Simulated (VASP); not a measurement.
Here is a VASP 6.6.1 calculation.

Contents of POSCAR:

```
SnS
1.0
    3.6631762100      0.0000000000      0.0000000000
    0.0000000000      3.6631762100      0.0000000000
    0.0000000000      0.0000000000      3.6631762100
Sn S
1 1
Direct
    0.0000000000      0.0000000000      0.0000000000
    0.5000000000      0.5000000000      0.5000000000
```

Contents of INCAR.step1:

```
PREC = Accurate
ENCUT = 520
EDIFF = 1E-5
ISMEAR = -1
SIGMA = 0.05
LREAL = F
LASPH = T
NELM = 80
ALGO = Normal
ISIF = 2
LWAVE = T
LCHARG = F
NBANDS = 17
GGA = PE
```

INCAR.step2

```
PREC = Accurate
ENCUT = 520
EDIFF = 1E-6
ISMEAR = -1
SIGMA = 0.05
LREAL = F
LASPH = T
NELM = 80
ALGO = Normal
ISIF = 2
LWAVE = F
LCHARG = F
METAGGA = MBJ
NBANDS = 17
ISTART = 1
```

File KPOINTS:

```
regular mesh
0
Gamma
  7 7 7
```

KPOINTS_OPT

```
path GXMGRX,MR
15
line-mode
reciprocal
 0.0000000000  0.0000000000  0.0000000000  G
 0.0000000000  0.5000000000  0.0000000000  X

 0.0000000000  0.5000000000  0.0000000000  X
 0.5000000000  0.5000000000  0.0000000000  M

 0.5000000000  0.5000000000  0.0000000000  M
 0.0000000000  0.0000000000  0.0000000000  G

 0.0000000000  0.0000000000  0.0000000000  G
 0.5000000000  0.5000000000  0.5000000000  R

 0.5000000000  0.5000000000  0.5000000000  R
 0.0000000000  0.5000000000  0.0000000000  X

 0.5000000000  0.5000000000  0.0000000000  M
 0.5000000000  0.5000000000  0.5000000000  R
```

Potentials or basis: VASP PAW PBE potentials, release 64 (Sn_d, S).

Run with:

```bash
$ cat potpaw_PBE.64/Sn_d/POTCAR potpaw_PBE.64/S/POTCAR > POTCAR
$ cp INCAR.step1 INCAR
$ mpirun -np 1 vasp_std > vasp.out
$ cp INCAR.step2 INCAR
$ mpirun -np 1 vasp_std > vasp.out
```

Task: Predict the band gap along the path.

Result: None (metal or under the smearing width).

Levels at the corners of the path, in eV from the Fermi level:
| point | band 6 | band 7 | band 8 | band 9 | band 10 | band 11 | band 12 | band 13 | band 14 | band 15 |
| --- | --- | --- | --- | --- | --- | --- | --- | --- | --- | --- |
| Γ | -12.96 | -5.42 | -1.79 | -1.79 | -1.79 | 5.29 | 5.29 | 6.09 | 6.09 | 6.09 |
| X | -12.04 | -7.75 | -0.83 | -0.83 | 0.27 | 0.46 | 3.71 | 3.71 | 7.13 | 8.53 |
| X | -12.04 | -7.75 | -0.83 | -0.83 | 0.27 | 0.46 | 3.71 | 3.71 | 7.13 | 8.53 |
| M | -11.45 | -5.57 | -4.43 | -4.43 | -0.54 | 4.07 | 4.07 | 5.40 | 7.11 | 9.01 |
| M | -11.45 | -5.57 | -4.43 | -4.43 | -0.54 | 4.07 | 4.07 | 5.40 | 7.11 | 9.01 |
| Γ | -12.96 | -5.42 | -1.79 | -1.79 | -1.79 | 5.29 | 5.29 | 6.09 | 6.09 | 6.09 |
| Γ | -12.96 | -5.42 | -1.79 | -1.79 | -1.79 | 5.29 | 5.29 | 6.09 | 6.09 | 6.09 |
| R | -11.11 | -4.06 | -2.74 | -2.74 | -2.74 | -0.33 | -0.33 | -0.33 | 13.38 | 13.38 |
| R | -11.11 | -4.06 | -2.74 | -2.74 | -2.74 | -0.33 | -0.33 | -0.33 | 13.38 | 13.38 |
| X | -12.04 | -7.75 | -0.83 | -0.83 | 0.27 | 0.46 | 3.71 | 3.71 | 7.13 | 8.53 |
| M | -11.45 | -5.57 | -4.43 | -4.43 | -0.54 | 4.07 | 4.07 | 5.40 | 7.11 | 9.01 |
| R | -11.11 | -4.06 | -2.74 | -2.74 | -2.74 | -0.33 | -0.33 | -0.33 | 13.38 | 13.38 |

Caveat: spin-orbit coupling is left out, which moves the levels of the heavy elements.

Timing: the TB-mBJ band structure behind this (2 atoms in its input) took 61 s (wall time) on one MPI rank of Intel Xeon 6975P-C (Granite Rapids). The host was shared with other jobs.
